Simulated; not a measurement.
Computed with DFT PBE, scalar-relativistic, plane waves, PAW. Several structures of Bi₂Sb were relaxed, and the powder pattern of one of them was computed from 10° to 70° in 2θ (λ = 1.5406 Å; lines under 1 % are left out).

Cu Kα1 powder pattern (kinematic, no thermal factors).
| 2θ (°) | relative intensity |
| --- | --- |
| 22.04 | 5 |
| 24.23 | 23 |
| 25.57 | 80 |
| 26.00 | 100 |
| 27.45 | 4 |
| 27.90 | 90 |
| 29.64 | 34 |
| 34.01 | 9 |
| 35.48 | 6 |
| 36.16 | 24 |
| 36.94 | 48 |
| 40.02 | 48 |
| 41.88 | 52 |
| 42.47 | 23 |
| 43.25 | 32 |
| 43.70 | 10 |
| 43.88 | 27 |
| 44.95 | 8 |
| 47.40 | 13 |
| 49.63 | 1 |
| 51.72 | 32 |
| 52.43 | 1 |
| 52.54 | 1 |
| 52.86 | 5 |
| 53.48 | 13 |
| 53.85 | 14 |
| 54.39 | 4 |
| 57.65 | 3 |
| 57.91 | 7 |
| 58.12 | 12 |
| 58.99 | 4 |
| 61.54 | 1 |
| 61.74 | 9 |
| 62.52 | 7 |
| 63.31 | 21 |
| 63.56 | 11 |
| 63.66 | 6 |
| 64.49 | 5 |
| 64.63 | 5 |
| 66.00 | 17 |
| 67.35 | 3 |
| 67.39 | 31 |
| 69.30 | 1 |
| 69.90 | 5 |

Question: Which structure gives it?
A.

```cif
data_structure
_symmetry_space_group_name_H-M 'Fm-3m'
_symmetry_Int_Tables_number 225
_cell_length_a 7.5329
_cell_length_b 7.5329
_cell_length_c 7.5329
_cell_angle_alpha 90.000
_cell_angle_beta 90.000
_cell_angle_gamma 90.000
_cell_volume 427.45
loop_
_atom_site_label
_atom_site_type_symbol
_atom_site_symmetry_multiplicity
_atom_site_Wyckoff_symbol
_atom_site_fract_x
_atom_site_fract_y
_atom_site_fract_z
_atom_site_occupancy
Sb1 Sb 4 b 0.50000 0.00000 0.00000 1
Bi1 Bi 8 c 0.25000 0.75000 0.75000 1
```

B.

```cif
data_structure
_symmetry_space_group_name_H-M 'P-3m1'
_symmetry_Int_Tables_number 164
_cell_length_a 5.5293
_cell_length_b 5.5293
_cell_length_c 3.4221
_cell_angle_alpha 90.000
_cell_angle_beta 90.000
_cell_angle_gamma 120.000
_cell_volume 90.61
loop_
_atom_site_label
_atom_site_type_symbol
_atom_site_symmetry_multiplicity
_atom_site_Wyckoff_symbol
_atom_site_fract_x
_atom_site_fract_y
_atom_site_fract_z
_atom_site_occupancy
Sb1 Sb 1 a 0.00000 0.00000 0.00000 1
Bi1 Bi 2 d 0.33333 0.66667 0.28825 1
```

C.

```cif
data_structure
_symmetry_space_group_name_H-M 'Pnnm'
_symmetry_Int_Tables_number 58
_cell_length_a 6.4926
_cell_length_b 8.0595
_cell_length_c 4.1231
_cell_angle_alpha 90.000
_cell_angle_beta 90.000
_cell_angle_gamma 90.000
_cell_volume 215.75
loop_
_atom_site_label
_atom_site_type_symbol
_atom_site_symmetry_multiplicity
_atom_site_Wyckoff_symbol
_atom_site_fract_x
_atom_site_fract_y
_atom_site_fract_z
_atom_site_occupancy
Sb1 Sb 2 a 0.00000 0.00000 0.00000 1
Bi1 Bi 4 g 0.17161 0.37016 0.00000 1
```

Answer: C. Its strongest line, at 2θ = 26.00°, has d = λ/(2 sin θ) = 3.424 Å and is the (1 2 0) reflection of the conventional Pnnm cell with a = 6.493 Å, b = 8.060 Å, c = 4.123 Å. The others have their strongest lines at 33.6° (A); 32.1° (B).

The cells needn't be stable.
